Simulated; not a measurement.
Crystal: SnS.

```
Sn S
1.0
     1.85431   -2.65031    0.00000
     1.85431    2.65031    0.00000
     0.00000    0.00000    5.19418
Sn S
1 1
Direct
  0.00000 0.00000 0.00000
  0.50000 0.50000 0.50000
```

The cell was built by a generator and needn't be a form met in nature.

| Property | Result |
| --- | --- |
| Program | unnamed code |
| Task | relaxation of cell and atoms |
| Functional | revPBE |
| Potentials or basis | built-in PAW |
| Cutoff | 420 eV (not typed: the program's choice for these potentials) |
| k mesh | 9 × 9 × 5 |
| Occupations | fermi-dirac, width 0.05 eV |
| Spin | no spin polarisation |

At the start: volume 25.53 Å³/atom.

Q: How do energy, volume and symmetry change on relaxing?

A: It ends after 14 steps and the volume is 24.39 Å³/atom (-4.4 %); space group Cmmm (No. 65, to 0.05 Å).

Step by step:
```tsv
step	energy change (eV)	largest force (eV/Å)	volume (Å³)
1	0.0000	0.0000	51.05
2	-0.1487	0.0000	48.11
3	-0.2853	0.0000	46.29
4	-0.4910	0.0000	45.31
5	-0.7165	0.0000	44.74
6	-0.9016	0.0000	45.93
7	-0.9667	0.0000	48.66
8	-0.9728	0.0000	48.84
9	-0.9730	0.0000	48.91
10	-0.9732	0.0000	48.81
11	-0.9733	0.0000	48.66
12	-0.9766	0.0000	48.66
13	-0.9767	0.0000	48.79
14	-0.9768	0.0000	48.79
```

Final structure:
```
Sn S
1.0
     2.12060   -3.03049    0.00000
     2.12060    3.03049    0.00000
     0.00000    0.00000    3.79570
Sn S
1 1
Cartesian
  0.0000 0.0000 0.0000
  2.1206 0.0000 1.8979
```

Caveat: the plane-wave basis is chosen anew once the cell has moved, so the energies of steps on either side of that aren't comparable; the PAW data sets come from PBE, with cores solved anew for the run's functional, which leaves a small shift of forces and pressure.

The revPBE cell relaxation behind this (2 atoms in its input) took 17 s on 2 threads of Intel Xeon 6975P-C (Granite Rapids), with a peak memory of 0.43 GiB. The command was `dft run input.yaml --threads 2 --pin off --max-ram 5632MiB --backend cpu --events-out ev --progress --plain --runs-dir out`. The host was shared with other jobs. The program was a development build.
